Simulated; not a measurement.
The calculation used an electronic-structure code, DFT PBE, scalar-relativistic, plane waves, PAW. All cells share a 420 eV cutoff and Γ-centred k meshes spaced about 0.3 Å⁻¹ or finer (0.25 for metals, 2π included). No spin polarisation.

Temperature and zero-point effects are left out.

Two forms of KTl₃In₃ were relaxed alike.

A.

```
CELL_PARAMETERS angstrom
6.58860 0.00000 0.00000
-3.29430 5.70590 0.00000
0.00000 0.00000 6.35158
ATOMIC_POSITIONS crystal
K 0.00000 0.00000 0.00000
Tl 0.50000 0.00000 0.50000
Tl 0.00000 0.50000 0.50000
Tl 0.50000 0.50000 0.50000
In 0.00000 0.00000 0.50000
In 0.33333 0.66667 0.00000
In 0.66667 0.33333 0.00000
```

B.

```
CELL_PARAMETERS angstrom
6.52176 0.00000 0.00000
-3.26088 5.64801 0.00000
0.00000 0.00000 6.26875
ATOMIC_POSITIONS crystal
K 0.00000 0.00000 0.50000
Tl 0.33333 0.66667 0.50000
Tl 0.66667 0.33333 0.50000
Tl 0.00000 0.00000 0.00000
In 0.50000 0.00000 0.00000
In 0.00000 0.50000 0.00000
In 0.50000 0.50000 0.00000
```

Task: Which arrangement of the elements on these sites is preferred, and by what margin?

Result: B is lower, by 63 meV/atom. The two share one framework of sites and differ in which element sits where. A has space group P6/mmm (No. 191), 34.1 Å³/atom and no gap on its mesh; B has space group P6/mmm (No. 191), 33.0 Å³/atom and no gap. Counting all near atoms (those within 1.25 times the shortest distance at each site; a plus sign parts nearer from farther groups; a slash parts the counts of unlike sites), A has K 2+6, Tl 6+4, In 8/12 and B has K 2+6, Tl 8/12, In 6+4. The denser one is the lower, and pressure would at first widen the difference. Even the lower one lies +0.04 eV/atom against the reference forms of the elements (uncorrected), so neither is stable at this level. In A, K is surrounded by 2 In at 3.18 Å and 6 In at 3.80 Å; Tl has 4 Tl at 3.29 Å, 2 In at 3.29 Å and 4 In at 3.70 Å; around In on a site of symmetry 6/mmm lie 2 K at 3.18 Å and 6 Tl at 3.29 Å; 1 more site not described. In B, K has 2 Tl at 3.13 Å and 6 Tl at 3.77 Å; around Tl on a site of symmetry -6m2 lie 6 In at 3.66 Å, 3 K at 3.77 Å and 3 Tl at 3.77 Å; In is surrounded by 4 In at 3.26 Å, 2 Tl at 3.26 Å and 4 Tl at 3.66 Å; 1 more site not described. Both come from invented guesses.

These runs have no spin–orbit coupling, which can matter for Tl.

Time and hardware: 10 of the runs behind this (PBE cell relaxation; inputs of 7 atoms) needed 12 s to 2.3 min of wall time each (median 50 s), on one thread of Intel Xeon 6975P-C (Granite Rapids). Launch command: `dft run input.yaml --threads 1 --pin off --max-ram 2560MiB --backend cpu --events-out ev --progress --plain --runs-dir out`. The hosts were shared, and the program was a development build.
